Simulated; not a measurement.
The elements of this relaxed trial crystal are hidden behind letters.

```
lattice vectors (Å)
  -2.1903    2.1903    4.4564
   2.1903   -2.1903    4.4564
   2.1903    2.1903   -4.4564
fractional positions
X 0.9846 0.9846 0.0000
Z 0.5415 0.5415 0.0000
Z 0.2382 0.7382 0.5000
Z 0.7382 0.2382 0.5000
Q 0.9821 0.4821 0.5000
Q 0.4821 0.9821 0.5000
Q 0.2833 0.2833 0.0000
```

Computed with DFT PBE, scalar-relativistic, plane waves, PAW. Settings of the last relaxation (7-atom cell): 420 eV, 10×10×10 k points, Gaussian smearing of 0.10 eV, no spin polarisation.

* Space group: I4mm (No. 107)
* Conventional cell: a = 4.381 Å, c = 8.913 Å
* Volume per atom: 12.22 Å³
* Density: 11.92 g/cm³
* Formation energy: −1.33 eV/atom
* Gap on the 10×10×10 mesh of the 7-atom cell: 0 eV (a metal)

Energies are uncorrected and count from the elements' standard states at the same level.

**Question.** X is an s-block element of period 3, Z is a d-block element of period 6 and Q is a p-block element of period 2. Which elements are they?

**Answer.** X = Na, Z = Ta, Q = O, so the formula is NaTa3O3. Density times volume gives a mean mass of 11.92 × 12.22/1.6605 = 87.7 u per atom, and this set has 87.7 u. Na has 4 O at 2.19 Å, 1 O at 2.66 Å and 12 Ta at 3.10–3.15 Å; Ta on a site of symmetry 4mm has 5 O at 2.25–2.30 Å, 4 Ta at 2.81 Å and 4 Na at 3.14 Å; around O on a site of symmetry 2mm lie 4 Ta at 2.17–2.28 Å, 2 Na at 2.19 Å and 2 O at 2.82 Å; 2 more sites not described. Other sets within the hints have nearly the same mass, so mass alone doesn't settle it; this one was computed.

Spin–orbit coupling, which can matter for Ta, is left out. A structure relaxed within its symmetry needn't be a true minimum. Another cell of the same search, in Cm, lies 0.36 eV/atom lower, so this cell isn't the stable form at this level.

Wall time of the runs with 7 atoms in the input, where recorded: PBE single point (2 runs), 20 to 21 s each; PBE cell relaxation (3 runs), 33 s to 1.8 min each. They ran on one thread of Intel Xeon 6975P-C (Granite Rapids). Launch command: `dft run input.yaml --threads 1 --pin off --max-ram 2560MiB --backend cpu --events-out ev --progress --plain --runs-dir out`. This isn't a like-for-like benchmark. The hosts were shared, so the times are rough. The program was a development build.
